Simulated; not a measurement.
# The perfect (9,0) C nanotube, part 2 of 3

What gap, if any, does the (9,0) C nanotube have, and how does it change under strain?

DFT PBE, plane waves, PAW; relaxation of a wire's period (the session's first sound run).

So far. Step 2 (Relaxation of atoms and period): The cell's length comes to 4.270 Å with spin left out.

### Step 3. The perfect wire

This step: DFT PBE, plane waves, PAW; bands of a perfect wire.

At the relaxed period the bands are computed along the axis; those that cross an energy going forward count the channels that a perfect wire would open there.

input.yaml reads:

```yaml
crystal:
  lattice:
    - [13.846, 0.0, 0.0]
    - [0.0, 13.739, 0.0]
    - [0.0, 0.0, 4.2698207197]
  atoms:
    - { symbol: C, position: [0.257647132, 0.588896789, 0.000473985] }
    - { symbol: C, position: [0.257647132, 0.411098769, 0.000473985] }
    - { symbol: C, position: [0.37104145, 0.725104532, 0.000481504] }
    - { symbol: C, position: [0.37104145, 0.274891026, 0.000481504] }
    - { symbol: C, position: [0.544784148, 0.755975731, 0.000473794] }
    - { symbol: C, position: [0.544784148, 0.244019827, 0.000473794] }
    - { symbol: C, position: [0.69756727, 0.667070894, 0.00047473] }
    - { symbol: C, position: [0.69756727, 0.332924664, 0.00047473] }
    - { symbol: C, position: [0.757909579, 0.499997779, 0.000482381] }
    - { symbol: C, position: [0.257647132, 0.588896789, 0.332859348] }
    - { symbol: C, position: [0.257647132, 0.411098769, 0.332859348] }
    - { symbol: C, position: [0.37104145, 0.725104532, 0.332851829] }
    - { symbol: C, position: [0.37104145, 0.274891026, 0.332851829] }
    - { symbol: C, position: [0.544784148, 0.755975731, 0.332859539] }
    - { symbol: C, position: [0.544784148, 0.244019827, 0.332859539] }
    - { symbol: C, position: [0.69756727, 0.667070894, 0.332858603] }
    - { symbol: C, position: [0.69756727, 0.332924664, 0.332858603] }
    - { symbol: C, position: [0.757909579, 0.499997779, 0.332850952] }
    - { symbol: C, position: [0.242089214, 0.499997779, 0.500482381] }
    - { symbol: C, position: [0.302431523, 0.667070894, 0.50047473] }
    - { symbol: C, position: [0.302431523, 0.332924664, 0.50047473] }
    - { symbol: C, position: [0.455214645, 0.755975731, 0.500473794] }
    - { symbol: C, position: [0.455214645, 0.244019827, 0.500473794] }
    - { symbol: C, position: [0.628957343, 0.725104532, 0.500481504] }
    - { symbol: C, position: [0.628957343, 0.274891026, 0.500481504] }
    - { symbol: C, position: [0.742351661, 0.588896789, 0.500473985] }
    - { symbol: C, position: [0.742351661, 0.411098769, 0.500473985] }
    - { symbol: C, position: [0.242089214, 0.499997779, 0.832850952] }
    - { symbol: C, position: [0.302431523, 0.667070894, 0.832858603] }
    - { symbol: C, position: [0.302431523, 0.332924664, 0.832858603] }
    - { symbol: C, position: [0.455214645, 0.755975731, 0.832859539] }
    - { symbol: C, position: [0.455214645, 0.244019827, 0.832859539] }
    - { symbol: C, position: [0.628957343, 0.725104532, 0.832851829] }
    - { symbol: C, position: [0.628957343, 0.274891026, 0.832851829] }
    - { symbol: C, position: [0.742351661, 0.588896789, 0.832859348] }
    - { symbol: C, position: [0.742351661, 0.411098769, 0.832859348] }
kpoints:
  mp_grid: { grid: [1, 1, 19] }
  band_path: { path: ["Γ", Z], npoints: 90 }
scf:
  occupations: { method: fermi_dirac, width: 0.05 }
hamiltonian:
  xc: pbe
output:
  dos: { e_range: [-5, 4] }
  write_potential: true
  write_density: true
  volumetric_format: npy
```

Started as:

```sh
$ dft run input.yaml --threads 4 --pin off --max-ram 16384MiB --backend cpu --events-out ev --progress --plain --runs-dir out
```

Numbers of over 12 decimals in the logs are rounded to 6 here.

The log of the run:

```text
[...]
Crystal: 36 atoms, lattice volume = 812.249 Å³
Basis set: ecut = 420 eV, 15849 PW (Γ)
Bands: 108, of which v1, the nominal top of the filled ones, is band 72 counted from 1 (71 counted from 0)
Symmetry: 8 space group operations
[...]
k-points: 10 of 19
[...]
SCF iter   1: F=—  HF=-9028.178032 eV  |F-HF|=—  |Δ(HF+E_count)|=         —  Δρ=2.60e-3  dr2=5.79e-2  ethr=1.77e-3  ⟨swp⟩=12.6  Hψ=7409  notcnv=0  defer=132
[...]
SCF iter   7: F=-9028.199847 eV  HF=-9028.199847 eV  |F-HF|=2.36e-9  |Δ(HF+E_count)|=   2.41e-8  Δρ=5.59e-7  dr2=3.62e-9  ethr=6.71e-11  ⟨swp⟩=2.0  Hψ=2956  notcnv=0
SCF 1 converged in 7 iterations: F = -9028.199847 eV  dr2 = 3.62e-9
[...]
NSCF: frozen V_eff on 91 k-points
WARN: The output density's exchange-correlation potential varies sharply where the density is thin. Do not read a vacuum level from v_tot or v_xc, or from such a field of the output density. On a cell that repeats whose density bears no net charge and no dipole along the vacuum's axis use v_es (v_loc + v_h of the components); under efield.dipole_correction with no amplitude use v_es + v_field, which holds any externa [...]
SCF converged after 7 iterations
Free energy (F): -9028.199847 eV
[...]
Internal energy: -9028.187624 eV  (E = F + TS)
E sigma→0 (E₀):  -9028.193735 eV
Entropy (-TS):   -0.012223 eV (-0.340 meV/atom)
Fermi energy:    0.219407 eV
[...]
--- Band table (eV; the first three rows and the last of 10) ---
  k-point 0: bands = [... 68 lower, -1.1066, -1.1058, 0.1638, 0.1699, 0.2720, 0.2723, 0.5370, 0.8020, ... 32 higher]
  k-point 1: bands = [... 68 lower, -1.2468, -1.2459, -0.1963, -0.1938, 0.6243, 0.6279, 0.6651, 0.9325, ... 32 higher]
  k-point 2: bands = [... 68 lower, -1.4362, -1.4356, -0.6102, -0.6086, 0.9953, 1.0155, 1.0206, 1.2688, ... 32 higher]
  k-point 9: bands = [... 68 lower, -2.2942, -2.2919, -2.1217, -2.1197, 2.2071, 2.2126, 2.3982, 2.4044, ... 32 higher]
```

Run time: 4.1 min. Hardware: 4 threads of Arm Neoverse N1, shared host; peak memory 4.4 GiB.

Reading the cycles: dr2 is the Hartree energy of the density residual (eV), the measure of convergence; HF is the Harris–Foulkes estimate of the energy, which meets the free energy F at convergence.

This step gave:

| Item | Value |
| --- | --- |
| energy at zero smearing | -9028.1937 eV |
| band gap | 0.1020 eV |

Electronic bands along the path, in eV, zero at the Fermi level; v1 is the highest filled band, c1 the lowest empty one:

```csv
point,v4,v3,v2,v1,c1,c2,c3,c4
Γ,-1.33,-1.33,-0.06,-0.05,0.05,0.05,0.32,0.58
halfway,-1.96,-1.96,-1.78,-1.78,1.68,1.69,1.83,1.84
Z,-2.43,-2.43,-2.42,-2.42,2.08,2.08,2.08,2.08
```

The gap is 0.102 eV, with spin left out.

The path shows a direct gap of 0.10 eV (valence top at Γ, conduction bottom at Γ).

### Step 4. At a strained period, period over the relaxed period 0.96, k-mesh 1×1×15

This step: DFT PBE, plane waves, PAW; relaxation at a fixed period.

The period is set to 0.96 times the relaxed one and the atoms relax within it: strain changes bond lengths and angles, which shifts the bands against each other. Against the first PBE run of this kind, the mesh along the wire has 15 points against 19.

The cell differs from the one that the last finished run ended in (c 4.270 → 4.099 Å).

input.yaml, as its differences from that of step 3:

```diff
@@ -4,3 +4,3 @@
     - [0.0, 13.739, 0.0]
-    - [0.0, 0.0, 4.2698207197]
+    - [0.0, 0.0, 4.0990278909]
   atoms:
@@ -43,3 +43,3 @@
 kpoints:
-  mp_grid: { grid: [1, 1, 19] }
+  mp_grid: { grid: [1, 1, 15] }
   band_path: { path: ["Γ", Z], npoints: 90 }
@@ -49,6 +49,6 @@
   xc: pbe
+relax:
+  max_steps: 40
+  f_tol: 0.02
 output:
-  dos: { e_range: [-5, 4] }
-  write_potential: true
-  write_density: true
-  volumetric_format: npy
+  stress: true
```

The log of the run:

```text
Warning: output.stress: scf.convergence.dr2_threshold = 1e-7 eV (the SCF's general default) is looser than the 3.6e-9 eV advised for a printed stress (1e-10 eV for each atom of the cell: 36). What an SCF threshold leaves in a stress goes as its square root, and in the free energy as the threshold itself, and one threshold admits the most on a small cell: [figures from the program's tests cut] Every solve of this run  [...]
[...]
Crystal: 36 atoms, lattice volume = 779.759 Å³
Basis set: ecut = 420 eV, 15219 PW (Γ), exchange–correlation on 192×192×60 points (8 copies of the dense FFT grid, shifted against one another)
Bands: 108, of which v1, the nominal top of the filled ones, is band 72 counted from 1 (71 counted from 0)
Symmetry: 8 space group operations
[...]
k-points: 8 of 15
[...]
SCF iter   1: F=—  HF=-9026.364597 eV  |F-HF|=—  |Δ(HF+E_count)|=         —  Δρ=3.61e-3  dr2=1.03e-1  ethr=1.77e-3  ⟨swp⟩=12.4  Hψ=5916  notcnv=0  defer=115
[...]
SCF iter   6: F=-9026.386419 eV  HF=-9026.386419 eV  |F-HF|=3.27e-8  |Δ(HF+E_count)|=   2.55e-6  Δρ=5.55e-6  dr2=2.49e-7  ethr=6.94e-9  ⟨swp⟩=4.0  Hψ=2467  notcnv=0
SCF 1 converged in 6 iterations: F = -9026.386419 eV  dr2 = 2.49e-7
[...]
relax step   1: F+E_penalty+E_count = -9026.38641918 eV  Δ(F+E_penalty+E_count) = +0.000e0 eV  max|allowed force component| = 7.520e-1 eV/Å  Δτ_max = 0.0000 Å  (6 SCF iters, dr2 threshold 1.00e-5 eV, accepted)
[...]
SCF iter   5: F=-9026.529364 eV  HF=-9026.529365 eV  |F-HF|=1.53e-6  |Δ(HF+E_count)|=   1.18e-5  Δρ=8.84e-6  dr2=1.89e-6  ethr=1.73e-8  ⟨swp⟩=4.1  Hψ=2508  notcnv=0
SCF 2 converged in 5 iterations: F = -9026.529364 eV  dr2 = 1.89e-6
[...]
relax step   2: F+E_penalty+E_count = -9026.52936352 eV  Δ(F+E_penalty+E_count) = -1.429e-1 eV  max|allowed force component| = 3.430e-1 eV/Å  Δτ_max = 0.0245 Å  (5 SCF iters, dr2 threshold 3.53e-5 eV, accepted)
SCF iter   1: F=—  HF=-9026.563028 eV  |F-HF|=—  |Δ(HF+E_count)|=         —  Δρ=2.36e-3  dr2=3.64e-2  ethr=2.70e-4  ⟨swp⟩=3.8  Hψ=1843  notcnv=0  defer=214
[...]
SCF iter   6: F=-9026.552445 eV  HF=-9026.552445 eV  |F-HF|=2.81e-8  |Δ(HF+E_count)|=   2.58e-6  Δρ=3.27e-6  dr2=8.71e-8  ethr=5.11e-9  ⟨swp⟩=3.0  Hψ=2579  notcnv=0
SCF 3 converged in 6 iterations: F = -9026.552445 eV  dr2 = 8.71e-8
[...]
relax step   3: F+E_penalty+E_count = -9026.55244476 eV  Δ(F+E_penalty+E_count) = -2.308e-2 eV  max|allowed force component| = 3.404e-3 eV/Å  Δτ_max = 0.0095 Å  (6 SCF iters, dr2 threshold 7.35e-6 eV, accepted)
[...]
SCF iter   2: F=-9026.552445 eV  HF=-9026.552445 eV  |F-HF|=8.94e-9  |Δ(HF+E_count)|=   7.01e-5  Δρ=1.80e-6  dr2=2.88e-8  ethr=6.10e-11  ⟨swp⟩=5.0  Hψ=2635  notcnv=0
SCF 4 converged in 2 iterations: F = -9026.552445 eV  dr2 = 2.88e-8
[...]
relax step   4: F+E_penalty+E_count = -9026.55244479 eV  Δ(F+E_penalty+E_count) = -2.331e-8 eV  max|allowed force component| = 3.449e-3 eV/Å  Δτ_max = 0.0000 Å  (2 SCF iters, accepted)
[...]
the search or the solves at the SCF's close may have found levels that the self-consistency loop had missed (the run counts none). By its estimate they hold under 1e-12 electrons; where the run keeps them, the occupations were computed again with them
the band table was solved once a step of the walk had ended and its energy, with any forces and stress, was formed, with the checks that follow a solve (6180 applications of the Hamiltonian). They found nothing against the state; the energy, forces and stress were not computed again (output.eigenvalues in the input reference)
[...]
SCF converged after 2 iterations
Free energy (F): -9026.552445 eV
[...]
Internal energy: -9026.551834 eV  (E = F + TS)
E sigma→0 (E₀):  -9026.552139 eV
Entropy (-TS):   -0.000611 eV (-0.017 meV/atom)
Fermi energy:    0.453482 eV
[...]
--- Forces (eV/Å), atoms counted from 1 ---
  atom   1  C      0.00009953    -0.00051774    -0.00333734
  atom   2  C      0.00009953     0.00051774    -0.00333734
  atom   3  C      0.00028966    -0.00025319    -0.00328028
  atom   4  C      0.00028966     0.00025319    -0.00328028
  atom   5  C     -0.00001725    -0.00023302    -0.00324944
  atom   6  C     -0.00001725     0.00023302    -0.00324944
  atom   7  C     -0.00020016    -0.00023889    -0.00344907
  atom   8  C     -0.00020016     0.00023889    -0.00344907
  atom   9  C     -0.00040841     0.00000000    -0.00327018
  atom  10  C      0.00009953    -0.00051774     0.00333734
  atom  11  C      0.00009953     0.00051774     0.00333734
  atom  12  C      0.00028966    -0.00025319     0.00328028
  atom  13  C      0.00028966     0.00025319     0.00328028
  atom  14  C     -0.00001725    -0.00023302     0.00324944
  atom  15  C     -0.00001725     0.00023302     0.00324944
  atom  16  C     -0.00020016    -0.00023889     0.00344907
  atom  17  C     -0.00020016     0.00023889     0.00344907
  atom  18  C     -0.00040841     0.00000000     0.00327018
  atom  19  C      0.00040841     0.00000000    -0.00327018
  atom  20  C      0.00020016    -0.00023889    -0.00344907
  atom  21  C      0.00020016     0.00023889    -0.00344907
  atom  22  C      0.00001725    -0.00023302    -0.00324944
  atom  23  C      0.00001725     0.00023302    -0.00324944
  atom  24  C     -0.00028966    -0.00025319    -0.00328028
  atom  25  C     -0.00028966     0.00025319    -0.00328028
  atom  26  C     -0.00009953    -0.00051774    -0.00333734
  atom  27  C     -0.00009953     0.00051774    -0.00333734
  atom  28  C      0.00040841     0.00000000     0.00327018
  atom  29  C      0.00020016    -0.00023889     0.00344907
  atom  30  C      0.00020016     0.00023889     0.00344907
  atom  31  C      0.00001725    -0.00023302     0.00324944
  atom  32  C      0.00001725     0.00023302     0.00324944
  atom  33  C     -0.00028966    -0.00025319     0.00328028
  atom  34  C     -0.00028966     0.00025319     0.00328028
  atom  35  C     -0.00009953    -0.00051774     0.00333734
  atom  36  C     -0.00009953     0.00051774     0.00333734
  max |Σ_I F_I| component: 3.90e-18 eV/Å
--- Stress (GPa, compression-positive) ---
       -0.003257       0.000000       0.000000
        0.000000      -0.009799       0.000000
        0.000000       0.000000      16.795132
  P = ⅓ Tr σ = 5.5940 GPa (55.940 kbar)
--- Band table (eV; the first three rows and the last of 8) ---
  k-point 0: bands = [... 68 lower, -0.5666, -0.5658, 0.1650, 0.1711, 0.7251, 0.7952, 0.7954, 0.9869, ... 32 higher]
  k-point 1: bands = [... 68 lower, -0.8466, -0.8457, -0.1325, -0.1289, 0.9554, 1.0696, 1.0729, 1.2251, ... 32 higher]
  k-point 2: bands = [... 68 lower, -1.4147, -1.4137, -0.6316, -0.6296, 1.4751, 1.5052, 1.5114, 1.7642, ... 32 higher]
  k-point 7: bands = [... 68 lower, -2.3183, -2.3158, -2.0885, -2.0865, 2.4084, 2.4147, 2.6594, 2.6667, ... 32 higher]
--- Relaxed structure (4 steps of the walk, 4 accepted, 0 SCFs on fresh bases) ---
  F+E_penalty+E_count = -9026.55244479 eV   max|allowed force component| = 3.449e-3 eV/Å
  atoms:
    - { symbol: C, position: [0.255395, 0.589724, -0.00117216] }
    - { symbol: C, position: [0.255395, 0.410271, -0.00117216] }
    - { symbol: C, position: [0.369845, 0.727196, -0.00117283] }
    - { symbol: C, position: [0.369845, 0.272799, -0.00117283] }
    - { symbol: C, position: [0.545202, 0.758360, -0.00117284] }
    - { symbol: C, position: [0.545202, 0.241636, -0.00117284] }
    - { symbol: C, position: [0.699405, 0.668628, -0.00117187] }
    - { symbol: C, position: [0.699405, 0.331367, -0.00117187] }
    - { symbol: C, position: [0.760303, 0.499997779, -0.00117344] }
    - { symbol: C, position: [0.255395, 0.589724, 0.334505] }
    - { symbol: C, position: [0.255395, 0.410271, 0.334505] }
    - { symbol: C, position: [0.369845, 0.727196, 0.334506] }
    - { symbol: C, position: [0.369845, 0.272799, 0.334506] }
    - { symbol: C, position: [0.545202, 0.758360, 0.334506] }
    - { symbol: C, position: [0.545202, 0.241636, 0.334506] }
    - { symbol: C, position: [0.699405, 0.668628, 0.334505] }
    - { symbol: C, position: [0.699405, 0.331367, 0.334505] }
    - { symbol: C, position: [0.760303, 0.499997779, 0.334507] }
    - { symbol: C, position: [0.239696, 0.499997779, 0.498827] }
    - { symbol: C, position: [0.300594, 0.668628, 0.498828] }
    - { symbol: C, position: [0.300594, 0.331367, 0.498828] }
    - { symbol: C, position: [0.454797, 0.758360, 0.498827] }
    - { symbol: C, position: [0.454797, 0.241636, 0.498827] }
    - { symbol: C, position: [0.630154, 0.727196, 0.498827] }
    - { symbol: C, position: [0.630154, 0.272799, 0.498827] }
    - { symbol: C, position: [0.744604, 0.589724, 0.498828] }
    - { symbol: C, position: [0.744604, 0.410271, 0.498828] }
    - { symbol: C, position: [0.239696, 0.499997779, 0.834507] }
    - { symbol: C, position: [0.300594, 0.668628, 0.834505] }
    - { symbol: C, position: [0.300594, 0.331367, 0.834505] }
    - { symbol: C, position: [0.454797, 0.758360, 0.834506] }
    - { symbol: C, position: [0.454797, 0.241636, 0.834506] }
    - { symbol: C, position: [0.630154, 0.727196, 0.834506] }
    - { symbol: C, position: [0.630154, 0.272799, 0.834506] }
    - { symbol: C, position: [0.744604, 0.589724, 0.834505] }
    - { symbol: C, position: [0.744604, 0.410271, 0.834505] }
```

Run time: 4.7 min. Hardware: 4 threads; peak memory 4.3 GiB; 18 min of CPU time.

Relaxation path:

```csv
step,energy less that of the first step (eV),largest force component (eV/Å)
1,0.0000,0.7520
2,-0.1429,0.3430
3,-0.1660,0.0034
4,-0.1660,0.0034
```

The run keeps the 8 symmetry operations that it works with, so distortions that break them were not tested.

The atoms that moved most (Å):

```csv
atom,dx,dy,dz,length
C22,-0.006,0.033,-0.007,0.034
C5,0.006,0.033,-0.007,0.034
C31,-0.006,0.033,0.007,0.034
C14,0.006,0.033,0.007,0.034
C23,-0.006,-0.033,-0.007,0.034
C6,0.006,-0.033,-0.007,0.034
C32,-0.006,-0.033,0.007,0.034
C15,0.006,-0.033,0.007,0.034
```

Final coordinates:

```cif
data_structure
_symmetry_space_group_name_H-M 'P 1'
_symmetry_Int_Tables_number 1
_cell_length_a 13.8460
_cell_length_b 13.7390
_cell_length_c 4.0990
_cell_angle_alpha 90.000
_cell_angle_beta 90.000
_cell_angle_gamma 90.000
_cell_volume 779.76
loop_
_atom_site_label
_atom_site_type_symbol
_atom_site_fract_x
_atom_site_fract_y
_atom_site_fract_z
_atom_site_occupancy
C1 C 0.25539 0.58972 0.99883 1
C2 C 0.25539 0.41027 0.99883 1
C3 C 0.36984 0.72720 0.99883 1
C4 C 0.36984 0.27280 0.99883 1
C5 C 0.54520 0.75836 0.99883 1
C6 C 0.54520 0.24164 0.99883 1
C7 C 0.69940 0.66863 0.99883 1
C8 C 0.69940 0.33137 0.99883 1
C9 C 0.76030 0.50000 0.99883 1
C10 C 0.25539 0.58972 0.33451 1
C11 C 0.25539 0.41027 0.33451 1
C12 C 0.36984 0.72720 0.33451 1
C13 C 0.36984 0.27280 0.33451 1
C14 C 0.54520 0.75836 0.33451 1
C15 C 0.54520 0.24164 0.33451 1
C16 C 0.69940 0.66863 0.33451 1
C17 C 0.69940 0.33137 0.33451 1
C18 C 0.76030 0.50000 0.33451 1
C19 C 0.23970 0.50000 0.49883 1
C20 C 0.30059 0.66863 0.49883 1
C21 C 0.30059 0.33137 0.49883 1
C22 C 0.45480 0.75836 0.49883 1
C23 C 0.45480 0.24164 0.49883 1
C24 C 0.63015 0.72720 0.49883 1
C25 C 0.63015 0.27280 0.49883 1
C26 C 0.74460 0.58972 0.49883 1
C27 C 0.74460 0.41027 0.49883 1
C28 C 0.23970 0.50000 0.83451 1
C29 C 0.30059 0.66863 0.83451 1
C30 C 0.30059 0.33137 0.83451 1
C31 C 0.45480 0.75836 0.83451 1
C32 C 0.45480 0.24164 0.83451 1
C33 C 0.63015 0.72720 0.83451 1
C34 C 0.63015 0.27280 0.83451 1
C35 C 0.74460 0.58972 0.83451 1
C36 C 0.74460 0.41027 0.83451 1
```

This step gave:

* energy at zero smearing: -9026.5521 eV
* band gap: 0.5540 eV

Electronic bands along the path, in eV, zero at the Fermi level; v1 is the highest filled band, c1 the lowest empty one:

```csv
point,v4,v3,v2,v1,c1,c2,c3,c4
Γ,-1.02,-1.02,-0.29,-0.28,0.27,0.34,0.34,0.53
halfway,-2.04,-2.04,-2.02,-2.02,1.79,1.79,1.83,1.84
Z,-2.66,-2.66,-2.65,-2.65,2.07,2.07,2.08,2.08
```

The gap is 0.554 eV, against 0.102 eV under PBE at the relaxed period.

[end of part 2 of 3]

[Logs are printed without paths, hosts, clocks, repeated set-up lines and the standing remarks that a program may print on its own settings, such as how far it seeks lower states.]

[Hosts, paths, dates, database ids (printed as entryN), source tags and the programs' standing remarks are cut or masked in the printed files.]
